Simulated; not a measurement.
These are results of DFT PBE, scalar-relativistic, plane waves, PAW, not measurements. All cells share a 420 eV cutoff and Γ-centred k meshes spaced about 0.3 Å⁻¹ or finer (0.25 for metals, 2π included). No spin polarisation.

Temperature and zero-point effects are left out.

Compare these two cells of Cd3SO2, each relaxed at this level.

A.

```
Cd S O
1.0
     3.79426    0.00000    0.00000
    -1.89713    3.28593    0.00000
     0.00000    0.00000    9.43193
Cd S O
3 1 2
Direct
  0.66667 0.33333 0.88325
  0.00000 0.00000 0.27905
  0.33333 0.66667 0.58244
  0.00000 0.00000 0.00826
  0.66667 0.33333 0.64973
  0.33333 0.66667 0.34727
```

B.

```
Cd S O
1.0
     3.54748    0.00000    0.00000
    -1.77374    3.07221    0.00000
     0.00000    0.00000    8.67925
Cd S O
3 1 2
Cartesian
  0.0000 0.0000 4.3396
  0.0000 2.0481 1.7104
  1.7737 1.0241 6.9689
  0.0000 0.0000 0.0000
  0.0000 2.0481 5.6497
  1.7737 1.0241 3.0296
```

**Question.** Which would you expect to be lower, and how large is the difference?

**Answer.** A is lower, by 41 meV/atom. A has S and O ordered on zinc blende sites, space group P3m1 (No. 156), 19.6 Å³/atom and no gap on its mesh; B has S and O ordered on rock salt sites, space group P-3m1 (No. 164), 15.8 Å³/atom and no gap. Counting O or S atoms around Cd (for each partner element, those within 1.25 times its shortest distance or 1.15 times the sum of covalent radii, where it is the nearest in units of that sum or under 1.3), A has Cd 4 and B has Cd 6. The lower one is the more open, so pressure narrows the difference. In A, Cd on its first site is surrounded by 1 O at 2.20 Å and 3 S at 2.49 Å; around S lie 4 Cd at 2.49–2.55 Å; O on its first site has 4 Cd at 2.20–2.28 Å; 3 more sites not described. In B, around Cd on a site of symmetry -3m lie 6 O at 2.43 Å; S is surrounded by 6 Cd at 2.67 Å; around O lie 6 Cd at 2.43–2.44 Å; 1 more site not described. Both come from trial cells of a structure search, whose lowest cell (Cmc2_1, 19.4 Å³/atom) lies 66 meV/atom below the lower of the two.

The zero gap of P3m1, P-3m1 may come from the functional, which often closes small gaps. Trial moments fell under 0.15 μB along the way in P3m1 and P-3m1; another start might hold them. With atoms moved at random, A came back. B had no clear such test and can be a saddle point. Some types were kept out of the candidates beforehand, so the set may lack a known form.

Wall time of the runs, where recorded: PBE single point (4 runs, 6 atoms), 11 to 21 s each; PBE cell relaxation (3 runs, 6 to 12 atoms), 54 s to 7.3 min each. They ran on one thread of Intel Xeon Platinum 8375C (Ice Lake). Launch command: `dft run input.yaml --threads 1 --pin off --max-ram 2560MiB --backend cpu --events-out ev --progress --plain --runs-dir out`. Each time covers all that its run computed. The hosts were shared, so the times are rough. The program was a development build.
